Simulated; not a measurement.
# The gap of AlGaAs2 (zincblende [001] superlattice): a ladder of methods and an error budget

Aim: a best estimate of the quasiparticle gap of AlGaAs2 (zincblende [001] superlattice), with each correction and its cost laid out.

Method: density functionals, hybrids, G0W0, plane waves, PAW.

### Step 1. Starting point

The cell holds 16 atoms: 4 Ga, 8 As and 4 Al. Its edges and angles: a = 4.000 Å, b = 4.000 Å, c = 22.629 Å, α = 90.0°, β = 90.0°, γ = 90.0°. It derives from GaAs. Regions: GaAs, 8 atoms (4 Ga and 4 As); AlAs, 8 atoms (4 Al and 4 As). The structure's axis is c.

The start is a generated structure, not a measured one. The default PAW set here is soft_2. Its files were made with PBE.

### Step 2. Relaxing the structure

Gaps follow bond lengths, so the structure is brought to rest first.

This step: DFT, PBEsol, plane waves, PAW.

input.yaml

```yaml
crystal:
  lattice:
    - [4.0002798379, 0.0, 0.0]
    - [0.0, 4.0002798379, 0.0]
    - [0.0, 0.0, 22.6290089107]
  atoms:
    - { symbol: Ga, position: [0.0, 0.0, 0.0312892196] }
    - { symbol: As, position: [0.5, 0.0, 0.0937107804] }
    - { symbol: Ga, position: [0.5, 0.5, 0.1561323413] }
    - { symbol: As, position: [0.0, 0.5, 0.2185539021] }
    - { symbol: Ga, position: [0.0, 0.0, 0.280975463] }
    - { symbol: As, position: [0.5, 0.0, 0.3433970239] }
    - { symbol: Ga, position: [0.5, 0.5, 0.4058185847] }
    - { symbol: As, position: [0.0, 0.5, 0.4682401456] }
    - { symbol: Al, position: [0.0, 0.0, 0.5306617064] }
    - { symbol: As, position: [0.5, 0.0, 0.5932401456] }
    - { symbol: Al, position: [0.5, 0.5, 0.6558185847] }
    - { symbol: As, position: [0.0, 0.5, 0.7183970239] }
    - { symbol: Al, position: [0.0, 0.0, 0.780975463] }
    - { symbol: As, position: [0.5, 0.0, 0.8435539021] }
    - { symbol: Al, position: [0.5, 0.5, 0.9061323413] }
    - { symbol: As, position: [0.0, 0.5, 0.9687107804] }
kpoints:
  mp_grid: { grid: [6, 6, 2] }
hamiltonian:
  xc: pbesol
scf:
  occupations: { method: fermi_dirac, width: 0.02 }
relax:
  f_tol: 0.015
  max_steps: 100
  cell: {}
output:
  write_density: true
  write_potential: true
  elf: true
  volumetric_format: npy
```

The run is started by

```console
dft run input.yaml --threads 3 --pin off --max-ram 92160MiB --backend cuda --events-out ev --progress --plain --runs-dir out --devices 1 --max-vram 13GiB  # rebuilt from the run's record
```

Numbers of over 12 decimals in the logs are rounded to 6 here.

Output:

```text
GPUs: using 1 of 1 available (devices: 1).
Engine: dft, x86_64-unknown-linux-gnu
Pseudopotentials: kind: paw
Pseudopotential: Ga, paw, valence charge 13, recommended cutoff 420 eV (normal), Ga.paw
Pseudopotential: As, paw, valence charge 15, recommended cutoff 420 eV (normal), As.paw
Pseudopotential: Al, paw, valence charge 3, recommended cutoff 420 eV (normal), Al.paw
Functional definition: PBEsol
  exchange = pbesol_x
  correlation = pbesol_c
device memory: the entry about to start is reckoned to put 5.6 GiB on a device that reports 51.0 GiB free (of which the cap on the GPU budget leaves the run 13.0 GiB)
GPU FFT provider: cuFFT
GPU libraries: cuBLAS 13.8.2, cuFFT 12.4.0, cuSOLVER 12.3.4
Crystal: 16 atoms, lattice volume = 362.115 Å³
Basis set: ecut = 420 eV, 7091 PW (Γ), exchange–correlation on 54×54×320 points (8 copies of the dense FFT grid, shifted against one another)
Bands: 111, of which v1, the nominal top of the filled ones, is band 92 counted from 1 (91 counted from 0)
Symmetry: 4 space group operations
Space group: Pmm2 (ITA 25), of the structure as read, at distance tolerance 7.1e-5 Å
k-points: 32 of 72
Non-local potential: Ga, projectors of the file, l = 0: 2, l = 1: 2, l = 2: 3, l = 3: 1
Non-local potential: As, projectors of the file, l = 0: 2, l = 1: 2, l = 2: 3, l = 3: 1
Non-local potential: Al, projectors of the file, l = 0: 2, l = 1: 2, l = 2: 1
PAW form: soft (Blöchl's): semilocal exchange-correlation on the pseudo side does not see the compensation charge
PAW frozen core: Ga, regenerated for the run's functional, and the local potential with it (the file was generated under x = pbe(κ = 0.804, μ = 0.219515), c = pbe(β = 0.066725))
PAW frozen core: As, regenerated for the run's functional, and the local potential with it (the file was generated under x = pbe(κ = 0.804, μ = 0.219515), c = pbe(β = 0.066725))
PAW frozen core: Al, regenerated for the run's functional, and the local potential with it (the file was generated under x = pbe(κ = 0.804, μ = 0.219515), c = pbe(β = 0.066725))
PAW one-centre angular grid: Ga, 590 points (default); XC on 64 Gauss nodes
PAW one-centre angular grid: As, 590 points (default); XC on 64 Gauss nodes
PAW one-centre angular grid: Al, 110 points (default); XC on 64 Gauss nodes
Initial density: superposition of atomic densities (neutral atoms: chi_scale 0, normalization atom), corrected by the library's trained network
Initial wavefunctions: pseudopotential atomic-orbital guess
GPU buffer pool allocated for 116640 grid points (all kernels)
GPU transforms: local potential and band sums: pruned to the plane-wave sphere, on 27×27×160
Functional: x = pbesol(κ = 0.804, μ = 0.123457), c = pbesol(β = 0.046)
[...]
E_local      = -33415.502449  (includes V_loc(G=0)·N_el)
  E_nonlocal   = -3599.441150
  E_hartree    = 17027.431632
  E_xc         = -1060.468628
  E_vxc        = -982.524995  (∫ρ·V_xc dr)
  E_paw        = -23964.397173  (= ΣΔE_a)
  E_vpaw       = 183.440654  (= ΣTr[D̂ρ^β])
  E_aug_tail   = -0.000505  (compensation charges beyond the density's cutoff)
  E_ewald      = -11963.600013
  E_core_change = 11.259897  (= ΣΔE_core)
  E_smearing   = -0.000000  (= −TS)
  E_closure    = 0.000000  (closes the sum)
  Σ components = -55581.145888   (vs F -55581.145888, Δ=0.00e0)
--- Forces (eV/Å), atoms counted from 1 ---
  atom   1  Ga     0.00000000     0.00000000    -0.00119306
  atom   2  As     0.00000000     0.00000000    -0.00019164
  atom   3  Ga     0.00000000     0.00000000     0.00007024
  atom   4  As     0.00000000     0.00000000     0.00003139
  atom   5  Ga     0.00000000     0.00000000     0.00004802
  atom   6  As     0.00000000     0.00000000     0.00019166
  atom   7  Ga     0.00000000     0.00000000     0.00115754
  atom   8  As     0.00000000     0.00000000    -0.00005041
[...]
atom  13  Al     0.00000000     0.00000000    -0.00004717
  atom  14  As     0.00000000     0.00000000    -0.00030797
  atom  15  Al     0.00000000     0.00000000    -0.00031400
  atom  16  As     0.00000000     0.00000000     0.00006381
  max |Σ_I F_I| component: 1.50e-7 eV/Å
--- Stress (GPa, compression-positive) ---
        0.003192       0.000000       0.000000
        0.000000       0.001758       0.000000
        0.000000       0.000000       0.004329
  P = ⅓ Tr σ = 0.0031 GPa (0.031 kbar)
--- Band table (eV; the first three rows and the last of 32) ---
  k-point 0: bands = [... 88 lower, 6.5245, 7.1165, 7.1416, 7.1418, 8.1612, 8.3488, 8.6051, 8.7341, ... 15 higher]
  k-point 1: bands = [... 88 lower, 6.7931, 6.7932, 7.0693, 7.0694, 8.3198, 8.5641, 8.6428, 8.8770, ... 15 higher]
  k-point 2: bands = [... 88 lower, 6.5379, 6.6957, 6.7502, 7.0510, 8.7859, 9.0538, 9.1331, 9.1754, ... 15 higher]
  k-point 31: bands = [... 88 lower, 4.5394, 4.5589, 4.5639, 4.5765, 8.5525, 8.6094, 8.8835, 8.9131, ... 15 higher]
--- Relaxed structure (3 steps of the walk, 3 accepted, 1 SCFs on fresh bases) ---
  F+E_penalty+E_count = -55581.14588759 eV   max|allowed force component| = 1.193e-3 eV/Å   (the final SCF, on the basis selected at the relaxed cell)
  cell:  # Å, volume = 364.0222 Å³
    - [4.011879, 0.0, 0.0]
    - [0.0, 4.011935, 0.0]
    - [0.0, 0.0, 22.616544]
  atoms:
    - { symbol: Ga, position: [0.0, 0.0, 0.031555] }
    - { symbol: As, position: [0.5, 0.0, 0.093872] }
    - { symbol: Ga, position: [0.5, 0.5, 0.156160] }
    - { symbol: As, position: [0.0, 0.5, 0.218474] }
    - { symbol: Ga, position: [0.0, 0.0, 0.280788] }
    - { symbol: As, position: [0.5, 0.0, 0.343078] }
    - { symbol: Ga, position: [0.5, 0.5, 0.405395] }
    - { symbol: As, position: [0.0, 0.5, 0.467935] }
    - { symbol: Al, position: [0.0, 0.0, 0.530417] }
    - { symbol: As, position: [0.5, 0.0, 0.593092] }
    - { symbol: Al, position: [0.5, 0.5, 0.655783] }
    - { symbol: As, position: [0.0, 0.5, 0.718477] }
    - { symbol: Al, position: [0.0, 0.0, 0.781169] }
    - { symbol: As, position: [0.5, 0.0, 0.843861] }
    - { symbol: Al, position: [0.5, 0.5, 0.906534] }
    - { symbol: As, position: [0.0, 0.5, 0.969017] }
[key lines of the parts left out:]
SCF converged after 5 iterations
Free energy (F): -55581.145888 eV
Fermi energy:    7.660119 eV
```

It took 24 s on 1 × NVIDIA H100 80GB HBM3 (shared by 6 runs) with 3 threads of AMD EPYC 7R13 (Zen 3), shared host; peak memory 1.1 GiB; 28 s of CPU time.

Step by step:

| step | energy less that of the first step (eV) | largest force component (eV/Å) | pressure (GPa) | volume (Å³) |
| --- | --- | --- | --- | --- |
| 1 | 0.0000 | 0.0326 | 0.38 | 362.11 |
| 2 | -0.0027 | 0.0058 | 0.02 | 363.91 |
| 3 | -0.0028 | 0.0012 | 0.00 | 364.02 |
| 4* | -0.0031 | 0.0012 | 0.00 | 364.02 |

Relaxation steps marked * repeat the geometry before them on a plane-wave basis chosen anew for their cell, so energy and pressure can jump there.

The run keeps the 4 symmetry operations that it works with, so distortions that break them were not tested.

| cell as run | before | after | change |
| --- | --- | --- | --- |
| a (Å) | 4.000 | 4.012 | +0.3 % |
| b (Å) | 4.000 | 4.012 | +0.3 % |
| c (Å) | 22.629 | 22.617 | -0.1 % |
| volume (Å³/atom) | 22.63 | 22.75 | +0.5 % |

### Step 3. PBEsol bands

The cheap functional maps the bands first; the places of the edges decide which points the dearer methods must see.

input.yaml

```yaml
crystal:
  lattice:
    - [4.0118785225, 0.0, 0.0]
    - [0.0, 4.0119350278, 0.0]
    - [0.0, 0.0, 22.6165437111]
  atoms:
    - { symbol: Ga, position: [0.0, 0.0, 0.0315546965] }
    - { symbol: As, position: [0.5, 0.0, 0.0938715854] }
    - { symbol: Ga, position: [0.5, 0.5, 0.1561601934] }
    - { symbol: As, position: [0.0, 0.5, 0.2184744516] }
    - { symbol: Ga, position: [0.0, 0.0, 0.2807878426] }
    - { symbol: As, position: [0.5, 0.0, 0.3430783812] }
    - { symbol: Ga, position: [0.5, 0.5, 0.4053951285] }
    - { symbol: As, position: [0.0, 0.5, 0.4679348848] }
    - { symbol: Al, position: [0.0, 0.0, 0.5304173579] }
    - { symbol: As, position: [0.5, 0.0, 0.5930920996] }
    - { symbol: Al, position: [0.5, 0.5, 0.6557829735] }
    - { symbol: As, position: [0.0, 0.5, 0.7184768723] }
    - { symbol: Al, position: [0.0, 0.0, 0.7811693708] }
    - { symbol: As, position: [0.5, 0.0, 0.8438610855] }
    - { symbol: Al, position: [0.5, 0.5, 0.9065338597] }
    - { symbol: As, position: [0.0, 0.5, 0.9690166248] }
kpoints:
  mp_grid: { grid: [6, 6, 2] }
  band_path:
    path:
      - [[0.0, 0.0, 0.0], [0.5, 0.0, 0.0], [0.5, 0.5, 0.0], [0.0, 0.5, 0.0], [0.0, 0.0, 0.0], [0.0, 0.0, 0.5], [0.5, 0.0, 0.5], [0.5, 0.5, 0.5], [0.0, 0.5, 0.5], [0.0, 0.0, 0.5]]
      - [[0.5, 0.0, 0.0], [0.5, 0.0, 0.5]]
      - [[0.0, 0.5, 0.0], [0.0, 0.5, 0.5]]
      - [[0.5, 0.5, 0.0], [0.5, 0.5, 0.5]]
    npoints: 10
hamiltonian:
  xc: pbesol
scf:
  occupations: { method: fermi_dirac, width: 0.02 }
  n_extra_bands: 9
output:
  eigenvalues: true
  forces: true
  stress: true
  write_density: true
  write_potential: true
  elf: true
  volumetric_format: npy
```

Output:

```text
Warning: 4 symmetry operations that the atoms keep within the bar at which the run's group was sought (crystal.symmetry.tolerance 1.0e-5, or twice it) were not taken beside the 4 unitary ones that the detection took (of a slab, those that keep its plane). If the more symmetric cell is meant, write the vectors of crystal.lattice to more decimals, or, with the positions in fractional coordinates, give it by lengths and [...]
[...]
GPUs: using 1 of 1 available (devices: 1).
[...]
GPU FFT provider: cuFFT
GPU libraries: cuBLAS 13.8.2, cuFFT 12.4.0, cuSOLVER 12.3.4
Crystal: 16 atoms, lattice volume = 364.022 Å³
Basis set: ecut = 420 eV, 7107 PW (Γ), exchange–correlation on 54×54×320 points (8 copies of the dense FFT grid, shifted against one another)
Bands: 101, of which v1, the nominal top of the filled ones, is band 92 counted from 1 (91 counted from 0)
Symmetry: 4 space group operations
k-points: 32 of 72
[...]
GPU buffer pool allocated for 116640 grid points (all kernels)
[...]
SCF iter   1: F=—  HF=-55581.166703 eV  |F-HF|=—  |Δ(HF+E_count)|=         —  Δρ=2.94e-3  dr2=5.69e-2  ethr=1.77e-3  ⟨swp⟩=6.4  Hψ=12341  notcnv=0
[...]
SCF iter   8: F=-55581.145888 eV  HF=-55581.145888 eV  |F-HF|=1.30e-8  |Δ(HF+E_count)|=   3.33e-8  Δρ=3.02e-6  dr2=2.48e-8  ethr=5.43e-11  ⟨swp⟩=12.8  Hψ=26761  notcnv=0
SCF 1 converged in 8 iterations: F = -55581.145888 eV  dr2 = 2.48e-8
[...]
NSCF: frozen V_eff on 124 k-points
SCF converged after 8 iterations
Free energy (F): -55581.145888 eV
[...]
Internal energy: -55581.145888 eV  (E = F + TS)
E sigma→0 (E₀):  -55581.145888 eV
Fermi energy:    7.660114 eV
[...]
--- Forces (eV/Å), atoms counted from 1 ---
  atom   1  Ga     0.00000000    -0.00000000    -0.00119559
  atom   2  As     0.00000000    -0.00000000    -0.00019315
  atom   3  Ga     0.00000000    -0.00000000     0.00006759
  atom   4  As    -0.00000000     0.00000000     0.00003152
  atom   5  Ga    -0.00000000     0.00000000     0.00005138
  atom   6  As    -0.00000000     0.00000000     0.00019288
  atom   7  Ga     0.00000000     0.00000000     0.00115987
  atom   8  As     0.00000000    -0.00000000    -0.00005811
  atom   9  Al     0.00000000    -0.00000000     0.00032303
  atom  10  As     0.00000000    -0.00000000     0.00022343
  atom  11  Al    -0.00000000     0.00000000     0.00003843
  atom  12  As     0.00000000     0.00000000    -0.00004382
  atom  13  Al    -0.00000000     0.00000000    -0.00004674
  atom  14  As    -0.00000000     0.00000000    -0.00030959
  atom  15  Al     0.00000000    -0.00000000    -0.00031167
  atom  16  As    -0.00000000    -0.00000000     0.00007017
  max |Σ_I F_I| component: 3.74e-7 eV/Å
--- Stress (GPa, compression-positive) ---
        0.003093       0.000000      -0.000000
        0.000000       0.001658       0.000000
       -0.000000       0.000000       0.004237
  P = ⅓ Tr σ = 0.0030 GPa (0.030 kbar)
--- Band table (eV; the first three rows and the last of 32) ---
  k-point 0: bands = [... 88 lower, 6.5244, 7.1164, 7.1416, 7.1417, 8.1612, 8.3489, 8.6051, 8.7342, ... 5 higher]
  k-point 1: bands = [... 88 lower, 6.7931, 6.7932, 7.0692, 7.0694, 8.3198, 8.5641, 8.6428, 8.8770, ... 5 higher]
  k-point 2: bands = [... 88 lower, 6.5379, 6.6957, 6.7502, 7.0510, 8.7859, 9.0538, 9.1331, 9.1754, ... 5 higher]
  k-point 31: bands = [... 88 lower, 4.5394, 4.5589, 4.5640, 4.5765, 8.5526, 8.6094, 8.8836, 8.9131, ... 5 higher]
```

It took 17 s on 1 × NVIDIA H100 80GB HBM3 (shared by 6 runs) with 3 threads; peak memory 1.5 GiB; 29 s of CPU time.

This step gave:

```
pressure             : 0.002996 GPa
filled bands         : 92
gap                  : 1.019 eV
valence top at       : Γ
conduction bottom at : Γ
least direct gap     : 1.019 eV
```

The gap is direct, at Γ.

Electronic bands along the path, in eV, zero at the top of the highest nominally filled band:

| point | band 89 | band 90 | band 91 | band 92 | band 93 | band 94 | band 95 | band 96 |
| --- | --- | --- | --- | --- | --- | --- | --- | --- |
| Γ | -0.62 | -0.03 | 0.00 | 0.00 | 1.02 | 1.21 | 1.46 | 1.59 |
| halfway | -0.62 | -0.61 | -0.59 | -0.23 | 1.76 | 1.80 | 1.97 | 2.21 |
| X | -1.01 | -1.00 | -1.00 | -0.99 | 1.35 | 1.37 | 2.36 | 2.37 |
| halfway | -1.86 | -1.86 | -1.77 | -1.77 | 2.19 | 2.20 | 2.26 | 2.27 |
| S | -2.46 | -2.46 | -2.46 | -2.46 | 1.25 | 1.28 | 1.84 | 1.84 |
| halfway | -1.86 | -1.86 | -1.77 | -1.77 | 2.19 | 2.20 | 2.26 | 2.27 |
| Y | -1.01 | -1.00 | -1.00 | -0.99 | 1.35 | 1.37 | 2.36 | 2.37 |
| halfway | -0.62 | -0.61 | -0.59 | -0.23 | 1.76 | 1.80 | 1.97 | 2.21 |
| Γ | -0.62 | -0.03 | 0.00 | 0.00 | 1.02 | 1.21 | 1.46 | 1.59 |
| halfway | -0.45 | -0.23 | -0.03 | -0.03 | 1.16 | 1.25 | 1.47 | 1.63 |
| Z | -0.35 | -0.35 | -0.07 | -0.07 | 1.18 | 1.42 | 1.50 | 1.74 |
| halfway | -0.82 | -0.79 | -0.46 | -0.26 | 1.85 | 1.95 | 1.98 | 2.09 |
| U | -1.05 | -1.03 | -1.00 | -0.99 | 1.53 | 1.57 | 1.98 | 1.99 |
| halfway | -1.80 | -1.79 | -1.76 | -1.75 | 2.19 | 2.20 | 2.43 | 2.45 |
| R | -2.60 | -2.58 | -2.58 | -2.57 | 1.41 | 1.47 | 1.74 | 1.77 |
| halfway | -1.80 | -1.79 | -1.76 | -1.75 | 2.19 | 2.20 | 2.43 | 2.45 |
| T | -1.04 | -1.03 | -1.00 | -0.99 | 1.53 | 1.57 | 1.98 | 1.99 |
| halfway | -0.82 | -0.79 | -0.46 | -0.26 | 1.85 | 1.95 | 1.98 | 2.10 |
| Z | -0.35 | -0.35 | -0.07 | -0.07 | 1.18 | 1.42 | 1.50 | 1.74 |
| jump to X | -1.01 | -1.00 | -1.00 | -0.99 | 1.35 | 1.37 | 2.36 | 2.37 |
| halfway | -1.05 | -1.03 | -1.00 | -0.99 | 1.42 | 1.46 | 2.15 | 2.15 |
| U | -1.05 | -1.03 | -1.00 | -0.99 | 1.53 | 1.57 | 1.98 | 1.99 |
| jump to Y | -1.01 | -1.00 | -1.00 | -0.99 | 1.35 | 1.37 | 2.36 | 2.37 |
| halfway | -1.05 | -1.03 | -1.00 | -0.99 | 1.42 | 1.46 | 2.15 | 2.15 |
| T | -1.04 | -1.03 | -1.00 | -0.99 | 1.53 | 1.57 | 1.98 | 1.99 |
| jump to S | -2.46 | -2.46 | -2.46 | -2.46 | 1.25 | 1.28 | 1.84 | 1.84 |

Electrostatic potential energy in the ca plane at fractional y = 0.000, with atoms of Ga and As and Al within 0.2 Å of it. With pseudopotentials it is smooth inside the atoms' cores, unlike the true potential.

Ten even steps from '0' (-16 eV) to '9' (12 eV), each cell a mean:
```
00002799999999830000589999999862353268999999
30015789999999862003688999999975222478899999
76566546899999987556545789999987656654689999
98863332589999999875243379999999887434248999
99853995379999999973598358999999986379726999
99844996379999999973799348999999986389826999
99852673489999999974376268999999987357437999
87774324799999998776423589999998777532368999
53246778999999974235777899999986434677889999
10004899999999850001689999999973232378999999
00002799999999730000489999999862464268999999
```
Columns run along c (16.0 Å, from fractional 0.00 to 0.71 of the cell; values clipped at the 3rd and 97th percentile), rows up along a (4.0 Å). Atoms in or near the plane, at fractional coordinates: Ga at (0.03, 0.00), As at (0.09, 0.50), Ga at (0.28, 0.00), As at (0.34, 0.50), Al at (0.53, 0.00), As at (0.59, 0.50).

Valence density in the ca plane at fractional y = 0.000, with atoms of Ga and As and Al within 0.2 Å of it. It is the smooth field of the valence electrons, not physical close to the nuclei.

Ten steps, logarithmic in the rise over the least value, from '0' (0 e/Å³) to '9' (30 e/Å³), each cell a mean:
```
00000014884100000000000000100000000000000010
00000012432110000000000001111000000000001111
00000001112221100000000011222110000000001122
00000000012354210000000011245310000000001235
10000000012688420000000001478631000000001268
10000000013698521000000001489731000000001369
10000000012476310000000001367521000000001247
00000000112232110000000011233210000000001223
00000001222111000000000011111100000000001111
00000013663110000000000000110000000000000111
00000015995100000000000000000000000000000000
```
Columns run along c (16.0 Å, from fractional 0.15 to 0.85 of the cell), rows up along a (4.0 Å). Atoms in or near the plane, at fractional coordinates: Ga at (0.28, 0.00), As at (0.34, 0.50), Al at (0.53, 0.00), As at (0.59, 0.50), Al at (0.78, 0.00), As at (0.84, 0.50).

### Step 4. PBEsol+SOC

Spin-orbit coupling can split or shift the edges; a non-collinear run measures by how much.

This step: DFT, PBEsol with spin-orbit coupling, plane waves, PAW.

input.yaml, the sections that differ from step 3:

```yaml
kpoints:
  mp_grid: { grid: [6, 6, 2] }
  band_path:
    path:
      - [0.0, 0.0, 0.0]
      - [0.5, 0.0, 0.0]
      - [0.5, 0.5, 0.0]
      - [0.0, 0.5, 0.0]
      - [0.0, 0.0, 0.5]
      - [0.5, 0.0, 0.5]
      - [0.5, 0.5, 0.5]
      - [0.0, 0.5, 0.5]
    npoints: 1
scf:
  occupations: { method: fermi_dirac, width: 0.02 }
  n_extra_bands: 18
magnetization:
  noncollinear: true
  spin_orbit: true
output:
  eigenvalues: true
  forces: true
  stress: true
# crystal, hamiltonian: as in step 3
```

Output:

```text
[...]
GPUs: using 1 of 1 available (devices: 1).
[...]
non-collinear run that drives no moment, with spin-orbit: no starting moment large enough to seed its density (crystal.atoms[].spin), no starting occupations that ask for one, no magnetisation constraint and no magnetic field, so the semilocal B_xc is pinned to zero
[...]
k-point 0: bands = [... 180 lower, 7.2271, 7.2271, 7.2461, 7.2461, 8.1630, 8.1630, 8.3486, 8.3486, ... 14 higher]
  k-point 1: bands = [... 180 lower, 7.0049, 7.0049, 7.1694, 7.1694, 8.3193, 8.3193, 8.5665, 8.5665, ... 14 higher]
  k-point 2: bands = [... 180 lower, 6.7634, 6.7694, 7.0705, 7.0740, 8.7814, 8.7896, 9.0503, 9.0580, ... 14 higher]
  k-point 31: bands = [... 180 lower, 4.6081, 4.6081, 4.6161, 4.6161, 8.5515, 8.5515, 8.6086, 8.6086, ... 14 higher]
[key lines of the parts left out:]
SCF converged after 10 iterations
Magnetization: |M| = 0.0000 μB,  M = (+0.0000, +0.0000, +0.0000) μB
Free energy (F): -55582.424385 eV
Fermi energy:    7.707987 eV
P = ⅓ Tr σ = -0.0020 GPa (-0.020 kbar)
```

The job ended after 21 s (1 × NVIDIA H100 80GB HBM3 (shared by 6 runs) with 3 threads; peak memory 1.5 GiB; 40 s of CPU time).

This step gave:

- pressure: -0.001984 GPa
- gap: 0.9168 eV
- valence top at: Γ
- conduction bottom at: Γ
- least direct gap: 0.9168 eV

The gap stands −0.10 eV against PBEsol.

(Part 1 of 2 ends here.)

[Paths, hosts, dates, memory and timing lines, banners, echoed tables and standing remarks are left out of the program output.]

[Logs are printed without paths, hosts, clocks, repeated set-up lines and the standing remarks that a program may print on its own settings, such as how far it seeks lower states.]

[Runs of the session that timed out or met a known fault of the program may be left out.]

[Cells called generated may have been cut or substituted from an entry of the Crystallography Open Database or the Materials Project.]

[Hosts, paths, dates, database ids (printed as entryN), source tags and the programs' standing remarks are cut or masked in the printed files.]
